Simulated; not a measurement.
Method: DFT PBE, scalar-relativistic, plane waves, PAW. Settings: cutoff 420 eV, Γ-centred meshes spaced at most about 0.3 Å⁻¹, and about 0.25 Å⁻¹ or finer for metals (2π included), Gaussian smearing. No spin polarisation.

Temperature and zero-point effects are left out.

**Question.** Order these relaxed structures of Rb2BrF3 by energy, lowest first, with the energy over the lowest of them.
1.

```
Rb Br F
1.0
     3.74247    0.00000    0.00000
     0.00000    4.12450    0.00000
     0.00000    0.00000    9.83554
Rb Br F
2 1 3
Direct
  0.00000 0.50000 0.89059
  0.00000 0.00000 0.56497
  0.50000 0.50000 0.24754
  0.50000 0.00000 0.89615
  0.50000 0.00000 0.28412
  0.50000 0.50000 0.61664
```

2.

```
Rb Br F
1.0
     3.58615    2.07047    4.72660
    -3.58615    2.07047    4.72660
     0.00000   -4.14093    4.72660
Rb Br F
2 1 3
Direct
  0.32421 0.32421 0.32421
  0.67579 0.67579 0.67579
  0.00000 0.00000 0.00000
  0.13876 0.13876 0.13876
  0.86124 0.86124 0.86124
  0.50000 0.50000 0.50000
```

3.

```
Rb Br F
1.0
    -2.82914    2.82914    8.64252
     2.82914   -2.82914    8.64252
     2.82914    2.82914   -8.64252
Rb Br F
2 1 3
Direct
  0.91700 0.41700 0.50000
  0.58300 0.08300 0.50000
  0.50000 0.50000 0.00000
  0.61475 0.61475 0.00000
  0.38525 0.38525 0.00000
  0.00000 0.00000 0.00000
```

**Answer.** 3 (0 meV/atom), 2 (12 meV/atom), 1 (23 meV/atom). Forms: cell 3 I-4m2; cell 2 R-3m; cell 1 Pmm2. Counting Br or F atoms around Rb (for each partner element, those within 1.25 times its shortest distance or 1.15 times the sum of covalent radii, where it is the nearest in units of that sum or under 1.3; a plus sign parts groups by distance over the sum of covalent radii; a slash parts the counts of unlike sites): cell 3 has Rb 6; cell 2 has Rb 2+4; cell 1 has Rb 4+4/4+6. All come from invented guesses.

For metals, differences of a few meV/atom aren't resolved. No dispersion correction is applied, so the spacing and binding between layers, chains or molecules are poorly described (I-4m2), and this can change margins and order among such cells. A magnetic state wasn't ruled out in cells without spin, among them Pmm2. Cells relaxed within their symmetry can be saddle points. Some structure types and database cells were kept out of the candidates from the start, so a known form may be missing.
